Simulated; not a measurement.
The alloy Ag(Cl,Br) on the rocksalt lattice, x the share of Br, all cells relaxed with r2SCAN. Simulated, non-magnetic, generated structures, which need not be known phases.

End members: AgCl (x = 0) with 21.33 Å³ an atom and an HSE06 gap of 2.41 eV (L → Γ); AgBr (x = 1) with 24.21 Å³ and 2.03 eV (L → Γ). An ordered cell: Ag2BrCl (P4/mmm, 4 atoms, x = 0.500).

**What volume does Vegard's law give at x = 0.500, and how far is the ordered cell from it?** Lengths go as V^(1/3): 2.7733 and 2.8929 Å at the ends, so (1 − x) × 2.7733 + x × 2.8929 = 2.8331 Å and V = 22.74 Å³ an atom. The relaxed cell has 22.81 Å³, +0.3 % from Vegard's value.

**The HSE06 gap of that cell is 1.96 eV (R → Γ). What bowing does it imply?** The straight line gives (1 − x) × 2.41 + x × 2.03 = 2.220 eV, so b = (2.220 − 1.96)/(x(1 − x)) = +0.260/0.2500 = 1.04 eV. It belongs to this ordering; a random alloy can bow more or less.

Spin-orbit coupling is left out.

The meshes of the hybrids are coarse, so their gaps aren't converged to the digits shown.

Run times: 12 timed runs behind this (inputs of 2 to 4 atoms) took 1.4 to 76 s of wall time each (median 7.2 s), on 2 threads of AMD EPYC 7R43 (Zen 3) or Arm Neoverse V1 (where recorded). Some hosts were shared with other jobs. The program was a development build.
